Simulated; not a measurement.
All numbers below come from DFT PBE, scalar-relativistic, plane waves, PAW. Cutoff 420 eV, Γ-centred meshes of about 0.25 Å⁻¹ or finer for metals and 0.3 Å⁻¹ for insulators (2π included), Gaussian smearing. Collinear spin where magnetic atoms keep a moment.

Relaxed structures of Ga5Mo, with energies over the first row. Coordination counts all near atoms (those within 1.25 times the shortest distance at each site; a plus sign parts nearer from farther groups; a slash parts the counts of unlike sites).

```csv
#,form,sites,V (Å³/atom),coordination,ΔE (meV/atom),moments
1,P4/mmm,"Ga 2h, 2g, 1d; Mo 1a",16.5,"Ga 10, Mo 10",0,no moments
2,I4/mcm,"Ga 16l, 4c; Mo 4a",18.4,"Ga 9/2+8, Mo 10",37,no moments
3,P-6m2,"Ga 2i, 1a, 2g; Mo 1f",17.7,"Ga 12, Mo 12",86,no moments
4,P6/mmm,"Ga 4h, 1a; Mo 1b",16.4,"Ga 5+6/2+12, Mo 2+12",115,no moments
```

A further structure, relaxed alike (no moments):

```cif
data_structure
_symmetry_space_group_name_H-M 'P4/mmm'
_symmetry_Int_Tables_number 123
_cell_length_a 4.7603
_cell_length_b 4.7603
_cell_length_c 5.2927
_cell_angle_alpha 90.000
_cell_angle_beta 90.000
_cell_angle_gamma 90.000
_cell_volume 119.93
loop_
_atom_site_label
_atom_site_type_symbol
_atom_site_symmetry_multiplicity
_atom_site_Wyckoff_symbol
_atom_site_fract_x
_atom_site_fract_y
_atom_site_fract_z
_atom_site_occupancy
Ga1 Ga 4 i 0.00000 0.50000 0.74064 1
Ga2 Ga 1 c 0.50000 0.50000 0.00000 1
Mo1 Mo 1 d 0.50000 0.50000 0.50000 1
```

**Question.** Where does it fall in the ranking, and at what energy?

**Answer.** It falls between rows 3 and 4, 102 meV/atom above row 1, with space group P4/mmm (No. 123) and 20.0 Å³/atom. Counting all near atoms, this cell has Ga 6/10, Mo 10 and row 1 has Ga 10, Mo 10. Ga on a site of symmetry 2mm has 1 Ga at 2.55 Å, 2 Mo at 2.70 Å and 3 Ga at 2.75 Å; Ga on a site of symmetry 4/mmm has 2 Mo at 2.65 Å and 8 Ga at 2.75 Å; Mo is surrounded by 10 Ga at 2.65–2.70 Å.

For metals, differences of a few meV/atom aren't resolved. Trial moments fell under 0.15 μB along the way in P4/mmm, I4/mcm and P6/mmm; another start might hold them. With atoms moved at random, row 1 came back. Row 2, row 3, row 4 and the further cell had no clear such test and can be saddle points.

Wall times, where recorded: PBE single point (4 runs, 6 to 12 atoms), 23 to 86 s each on one thread; PBE cell relaxation (5 runs, 6 to 12 atoms), 1.7 to 7.5 min each on one thread; PBE phonon run, 8.1 min on 3 threads. They ran on Intel Xeon Platinum 8259CL (Skylake/Cascade Lake). Launch command of the longest: `dft run input.yaml --threads 3 --pin off --max-ram 7680MiB --backend cpu --events-out ev --progress --plain --runs-dir out`. This isn't a like-for-like benchmark. The hosts were shared, and the program was a development build.
